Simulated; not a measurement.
The calculation used DFT PBE, scalar-relativistic, plane waves, PAW. All cells share a 420 eV cutoff and Γ-centred k meshes spaced at most about 0.3 Å⁻¹ (about 0.25 or finer for metals, 2π included). No spin polarisation.

All energies are static (0 K, no zero-point motion).

Two relaxed structures of Ba₂Tl₃C:

1. Space group P3m1 (No. 156), trigonal, a = 4.151 Å, c = 12.854 Å. Around Ba on its first site lie 3 C at 2.83 Å, 3 Tl at 3.49 Å, 3 Tl at 3.79 Å and 6 Ba at 4.15 Å; Ba on its second site has 6 Tl at 3.48–3.60 Å, 6 Ba at 4.15 Å and 3 C at 4.28 Å; Tl on its first site has 3 C at 2.61 Å and 6 Ba at 3.48–3.49 Å; Tl on its second site is surrounded by 3 Tl at 3.23 Å, 3 Ba at 3.60 Å and 6 Tl at 4.15 Å; around C lie 3 Tl at 2.61 Å, 3 Ba at 2.83 Å, 6 C at 4.15 Å and 3 Ba at 4.28 Å; 1 more site not described.

2. Space group Immm (No. 71), orthorhombic, a = 4.048 Å, b = 4.614 Å, c = 20.702 Å. Ba has 2 C at 2.87 Å, 9 Tl at 3.68–3.93 Å, 3 Ba at 4.05–4.07 Å and 2 Ba at 4.61 Å; around Tl on a site of symmetry mm2 lie 4 Tl at 3.45 Å and 5 Ba at 3.87–3.93 Å; Tl on a site of symmetry mmm is surrounded by 2 C at 2.31 Å and 8 Ba at 3.68 Å; C has 2 Tl at 2.31 Å and 4 Ba at 2.87 Å.

Question: Which would you expect to be lower, and how large is the difference?

Answer: Cell 2 is lower, by 72 meV/atom. Cell 1 has space group P3m1 (No. 156), 32.0 Å³/atom and no gap on its mesh; cell 2 has space group Immm (No. 71), 32.2 Å³/atom and no gap. Counting Ba or Tl atoms around C (for each partner element, those within 1.25 times its shortest distance or 1.15 times the sum of covalent radii, where it is the nearest in units of that sum or under 1.3; a plus sign parts groups by distance over the sum of covalent radii), cell 1 has C 3+3 and cell 2 has C 6. Even the lower one lies +0.17 eV/atom against the reference forms of the elements (uncorrected), so neither is stable at this level. Both come from invented guesses.

Spin–orbit coupling, which can matter for Tl, is left out. Cells relaxed within their symmetry can be saddle points.
